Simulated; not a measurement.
Free-standing sheet of LuSeBr, relaxed with PBE+D3(BJ):

```yaml
crystal:
  lattice:
    - [3.87011, 0.00000, 0.00000]
    - [-1.93505, 3.35161, 0.00000]
    - [0.00000, 0.00000, 32.00000]
  periodic: [true, true, false]
  atoms:
    - { symbol: Lu, position: [0.00000, 0.00000, 0.50446] }
    - { symbol: Se, position: [0.33333, 0.66667, 0.55209] }
    - { symbol: Br, position: [0.33333, 0.66667, 0.44345] }
```

All runs: unnamed code, plane waves and PAW. First level: PBE+D3(BJ), scalar-relativistic. Plane waves to 420 eV, a k mesh through Γ of 9×9×1 on the computed 3-atom cell and Gaussian smearing (0.02 eV); no spin polarisation. No periodic images along c.

* Band gap on the sampled k points: 2.38 eV
* Least direct gap: 2.60 eV
* Ionisation potential from the Kohn-Sham band edge: 7.02 eV (top face), 6.20 eV (bottom face)
* Electron affinity from the Kohn-Sham band edge: 4.64 eV (top face), 3.82 eV (bottom face)

Q: What does PBE+D3(BJ) with spin-orbit coupling give at the same atoms (9×9×1 mesh, 420 eV)?

A: Band gap on the sampled k points 2.28 eV; least direct gap 2.47 eV; ionisation potential from the Kohn-Sham band edge 6.92 eV (top face), 6.10 eV (bottom face); electron affinity from the Kohn-Sham band edge 4.64 eV (top face), 3.82 eV (bottom face).

The sheet is a generated trial structure of the 1H type, which may not exist.

Spin-orbit coupling narrows the gap by 0.10 eV: against the vacuum the valence top moves by +0.10 eV and the conduction bottom by 0.00 eV.

Wall time of the runs with 3 atoms in the input: PBE+D3(BJ) single point, 30 s; PBE+D3(BJ) single point with spin-orbit coupling, 99 s. They ran on 4 threads of Arm Neoverse V1. Launch command: `dft run input.yaml --threads 4 --pin off --max-ram 10240MiB --backend cpu --events-out ev --progress --plain --runs-dir out`. Each time covers all that its run computed. The hosts were shared with other jobs. The program was a development build.
